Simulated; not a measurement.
The elements of this relaxed trial crystal are hidden behind letters.

```
lattice vectors (Å)
   3.1868    0.0000    0.0000
   0.0000    3.1868    0.0000
   0.0000    0.0000   12.0889
fractional positions
X 0.0000 0.0000 0.0000
Z 0.5000 0.5000 0.8831
Z 0.5000 0.5000 0.1169
Z 0.0000 0.0000 0.2396
Z 0.5000 0.5000 0.3703
Z 0.0000 0.0000 0.5000
Z 0.5000 0.5000 0.6297
Z 0.0000 0.0000 0.7604
```

Computed with DFT PBE, scalar-relativistic, plane waves, PAW. Settings of the last relaxation (8-atom cell): 420 eV, 10×10×4 k points, Gaussian smearing of 0.10 eV, no spin polarisation.

```
Space group                                : P4/mmm (No. 123)
Conventional cell                          : a = 3.187 Å, c = 12.089 Å
Volume per atom                            : 15.35 Å³
Density                                    : 9.94 g/cm³
Formation energy                           : +0.13 eV/atom
Gap on the 10×10×4 mesh of the 8-atom cell : 0 eV (a metal)
```

Energies are uncorrected and count from the elements' standard states at the same level.

**Question.** X is a d-block element of period 4 and Z is a d-block element of period 5. Which elements are they?

**Answer.** X = Cu, Z = Mo, so the formula is CuMo7. Density times volume gives a mean mass of 9.94 × 15.35/1.6605 = 91.9 u per atom, and this set has 91.9 u. Cu has 8 Mo at 2.66 Å, 2 Mo at 2.90 Å and 4 Cu at 3.19 Å; Mo on a site of symmetry 4mm is surrounded by 4 Cu at 2.66 Å, 5 Mo at 2.70–2.83 Å and 5 Mo at 3.06–3.19 Å; around Mo on a second site of symmetry 4mm lie 8 Mo at 2.70–2.75 Å, 1 Cu at 2.90 Å and 5 Mo at 3.15–3.19 Å; 2 more sites not described. Other sets within the hints have nearly the same mass, so mass alone doesn't settle it; this one was computed.

A later test with randomly moved atoms came back to the same energy, though modes that don't fit the test's cell weren't probed. Another cell of the same search, in Cmmm, lies 52 meV/atom lower, so this cell isn't the stable form at this level.

Wall times with 8 atoms in the input, where recorded: PBE single point, 49 s; PBE cell relaxation (3 runs), 38 s to 4 min each. They ran on one thread of Intel Xeon at 2.7 GHz. Launch command: `dft run input.yaml --threads 1 --pin off --max-ram 2560MiB --backend cpu --events-out ev --progress --plain --runs-dir out`. The times give a sense of scale, and aren't a controlled comparison. The hosts were shared, and the program was a development build.
